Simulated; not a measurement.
Computed with an electronic-structure code, DFT PBE, scalar-relativistic, plane waves, PAW. Cutoff 420 eV, Γ-centred meshes of about 0.25 Å⁻¹ or finer for metals and 0.3 Å⁻¹ for insulators (2π included), Gaussian smearing. No spin polarisation.

Relaxed structures of BeZn2Te3, with energies over the first row. Coordination counts Te atoms around Be and Zn (those within 1.25 times the shortest such distance or 1.15 times the sum of covalent radii, 1.27 where that leaves under three).

```tsv
#	form	sites	V (Å³/atom)	coordination	ΔE (meV/atom)
1	Cmc2_1	Be 4a; Zn 8b; Te 4a, 8b	27.0	Be 4, Zn 4	0
2	Imm2	Be 2a; Zn 4d; Te 4d, 2b	27.1	Be 4, Zn 4	1
3	P3m1	Be 1a; Zn 1c, 1b; Te 1a, 1b, 1c	27.2	Be 4, Zn 4	20
```

A further structure, relaxed alike:

```cif
data_structure
_symmetry_space_group_name_H-M 'P 1'
_symmetry_Int_Tables_number 1
_cell_length_a 9.5561
_cell_length_b 9.5561
_cell_length_c 9.5561
_cell_angle_alpha 154.390
_cell_angle_beta 154.390
_cell_angle_gamma 36.533
_cell_volume 162.82
loop_
_atom_site_label
_atom_site_type_symbol
_atom_site_fract_x
_atom_site_fract_y
_atom_site_fract_z
_atom_site_occupancy
Be1 Be 0.00000 0.00000 0.00000 1
Zn1 Zn 0.66221 0.66221 0.00000 1
Zn2 Zn 0.33779 0.33779 0.00000 1
Te1 Te 0.25000 0.75000 0.50000 1
Te2 Te 0.57368 0.07368 0.50000 1
Te3 Te 0.92632 0.42632 0.50000 1
```

Problem. Where does it fall in the ranking, and at what energy?

Solution. It falls between rows 2 and 3, 9 meV/atom above row 1, with space group I-4m2 (No. 119) and 27.1 Å³/atom. Counting Te atoms around Be and Zn, this cell and row 1 both have Be 4, Zn 4. Be is surrounded by 4 Te at 2.50 Å; Zn has 4 Te at 2.65–2.66 Å; Te on a site of symmetry -4m2 has 4 Zn at 2.65 Å; Te on a site of symmetry 2mm has 2 Be at 2.50 Å and 2 Zn at 2.66 Å.

Spin–orbit coupling, which can matter for Te, is left out. With atoms moved at random, row 1 and row 2 came back. Row 3 and the further cell had no clear such test and can be saddle points.

Cost: 4 of the runs behind this (PBE cell relaxation; inputs of 6 to 12 atoms) needed 2 to 7.7 min of wall time each, on one thread of Intel Xeon at 2.5 GHz (Skylake/Cascade Lake). Launch command: `dft run input.yaml --threads 1 --pin off --max-ram 2560MiB --backend cpu --events-out ev --progress --plain --runs-dir out`. The hosts were shared with other jobs. The program was a development build.
